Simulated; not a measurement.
Level of theory: DFT PBE, scalar-relativistic, plane waves, PAW. All cells share a 420 eV cutoff and Γ-centred k meshes spaced at most about 0.3 Å⁻¹ (about 0.25 or finer for metals, 2π included). No spin polarisation.

All energies are static (0 K, no zero-point motion).

Problem. Order these relaxed structures of Li3IrSe3 by energy, lowest first, with the energy over the lowest of them.
A.

```
Li Ir Se
1.0
     4.18516    0.00000    0.00000
    -2.09258    3.62445    0.00000
     0.00000    0.00000    8.57777
Li Ir Se
3 1 3
Direct
  0.33333 0.66667 0.96785
  0.33333 0.66667 0.35670
  0.33333 0.66667 0.65287
  0.00000 0.00000 0.14293
  0.00000 0.00000 0.47142
  0.66667 0.33333 0.19481
  0.00000 0.00000 0.85346
```

B.

```
Li Ir Se
1.0
     4.76370    0.00000    0.00000
     0.00000    4.76370    0.00000
     0.00000    0.00000    7.24205
Li Ir Se
3 1 3
Cartesian
  2.3819 0.0000 3.2950
  0.0000 2.3819 3.2950
  0.0000 0.0000 6.6099
  2.3819 2.3819 4.9334
  2.3819 0.0000 5.8375
  0.0000 2.3819 5.8375
  2.3819 2.3819 2.4189
```

Solution. A (0 meV/atom), B (56 meV/atom). Forms: A P3m1; B P4mm. Counting Se atoms around Ir and Li (those within 1.25 times the shortest such distance or 1.15 times the sum of covalent radii; a plus sign parts nearer from farther groups; a slash parts the counts of unlike sites): A has Li 3+3/6, Ir 4+1; B has Li 3/4, Ir 5. Both come from invented guesses.

Weakly bound directions are ill-defined at this level, which has no dispersion term (P4mm), and this can change margins and order among such cells. These runs have no spin–orbit coupling, which can matter for Ir. Cells relaxed within their symmetry can be saddle points. Some candidate types were left out of the draw beforehand, so a known form may be missing.
